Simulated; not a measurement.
**Polymorphs of ScAl3**

Level of theory: DFT PBE, scalar-relativistic, plane waves, PAW. All cells share a 420 eV cutoff and Γ-centred k meshes spaced at most about 0.3 Å⁻¹ (about 0.25 or finer for metals, 2π included). No spin polarisation.

Formation energies are uncorrected and refer to the elements' standard structures at the same level.

All energies are static (0 K, no zero-point motion). Only the structures computed here compete, so a lower one can exist. The k mesh leaves some 4 meV/atom of noise in the energy of each metallic cell.

Invented guesses and database cells were relaxed alike, and ends that match in structure were merged. ΔE counts from the first row. Coordination counts all near atoms (those within 1.25 times the shortest distance at each site; a plus sign parts nearer from farther groups; a slash parts the counts of unlike sites). The ends were matched against large subsets of the Crystallography Open Database and the Materials Project, so a missing match doesn't prove that a structure is unreported.

```tsv
#	reached from	type and space group	atoms	Å³/atom	coordination	ΔE (meV/atom)	gap on mesh (eV)	in databases	checks
1	a Materials Project cell	Cu3Au (L1_2), Pm-3m (No. 221)	4	17.3	Sc 12, Al 12	0	0.00	Materials Project	no imaginary mode on a 2×2×2 q mesh
2	LiCd3 type (P6_3/mmc)	Ni3Sn (D0_19), P6_3/mmc (No. 194)	8	17.5	Sc 12, Al 12	50	0.00	no match	no imaginary mode on a 1×1×2 q mesh
3	a Materials Project cell	TiAl3 (D0_22), I4/mmm (No. 139)	4	17.8	Sc 12, Al 12	90	0.00	Materials Project	-
4	Sc and Al ordered on fcc sites, changed on relaxing	Cmmm (No. 65)	4	18.1	Sc 12, Al 12	177	0.00	no match	-
5	Sc and Al ordered on bcc sites	R-3m (No. 166)	4	18.0	Sc 8+6, Al 8+6	291	0.00	no match	-
6	AlF3 type (R-3c), changed on relaxing	A15, Pm-3n (No. 223)	8	18.7	Sc 12, Al 2+12	302	0.00	no match	-
7	LiHg3 type (Fm-3m)	BiF3 (D0_3), Fm-3m (No. 225)	4	18.0	Sc 8+6, Al 8+6	358	0.00	no match	-
8	Sc and Al ordered on fcc sites	R-3m (No. 166)	4	18.7	Sc 12, Al 12	367	0.00	no match	-
9	Sc and Al ordered on hcp sites	P-6m2 (No. 187)	4	18.5	Sc 12, Al 12	377	0.00	no match	-
10	Si3H type (P-3m1)	P-3m1 (No. 164)	8	22.1	Sc 4+3, Al 7/8	557	0.00	no match	-
11	random cell	P6/mmm (No. 191)	4	20.0	Sc 8, Al 8	559	0.00	no match	-
12	random cell	Immm (No. 71)	4	26.7	Sc 6, Al 4	1061	0.00	no match	-
13	random cell	P-6m2 (No. 187)	4	30.3	Sc 6, Al 4+2	1101	0.00	no match	-
```

The lowest: Space group Pm-3m (No. 221), cubic, a = 4.106 Å. Sc has 12 Al at 2.90 Å; around Al lie 4 Sc at 2.90 Å and 8 Al at 2.90 Å. Its energy over the elements is −0.45 eV/atom. Whether it is stable depends on the other phases of the system, which aren't compared here. Materials Project cells can be hypothetical, and an observed structure of this formula, if there is one, may be missing.

```cif
data_structure
_symmetry_space_group_name_H-M 'Pm-3m'
_symmetry_Int_Tables_number 221
_cell_length_a 4.1057
_cell_length_b 4.1057
_cell_length_c 4.1057
_cell_angle_alpha 90.000
_cell_angle_beta 90.000
_cell_angle_gamma 90.000
_cell_volume 69.21
loop_
_atom_site_label
_atom_site_type_symbol
_atom_site_symmetry_multiplicity
_atom_site_Wyckoff_symbol
_atom_site_fract_x
_atom_site_fract_y
_atom_site_fract_z
_atom_site_occupancy
Sc1 Sc 1 a 0.00000 0.00000 0.00000 1
Al1 Al 3 c 0.00000 0.50000 0.50000 1
```

The second: Space group P6_3/mmc (No. 194), hexagonal, a = 5.868 Å, c = 4.686 Å. Around Sc lie 12 Al at 2.94 Å; around Al lie 6 Al at 2.79–2.84 Å, 4 Sc at 2.94 Å and 2 Al at 3.08 Å. Counting all near atoms, the first and the second both have Sc 12, Al 12. Shaken at random and relaxed again, row 1 came back. Cells without such a test can be saddle points.

```
Sc Al
1.0
     5.86782    0.00000    0.00000
    -2.93391    5.08168    0.00000
     0.00000    0.00000    4.68615
Sc Al
2 6
Direct
  0.66667 0.33333 0.25000
  0.33333 0.66667 0.75000
  0.84159 0.15841 0.75000
  0.31682 0.15841 0.75000
  0.84159 0.68318 0.75000
  0.15841 0.84159 0.25000
  0.68318 0.84159 0.25000
  0.15841 0.31682 0.25000
```

Some structure types and database cells were kept out of the candidates from the start, so a known form may be missing.
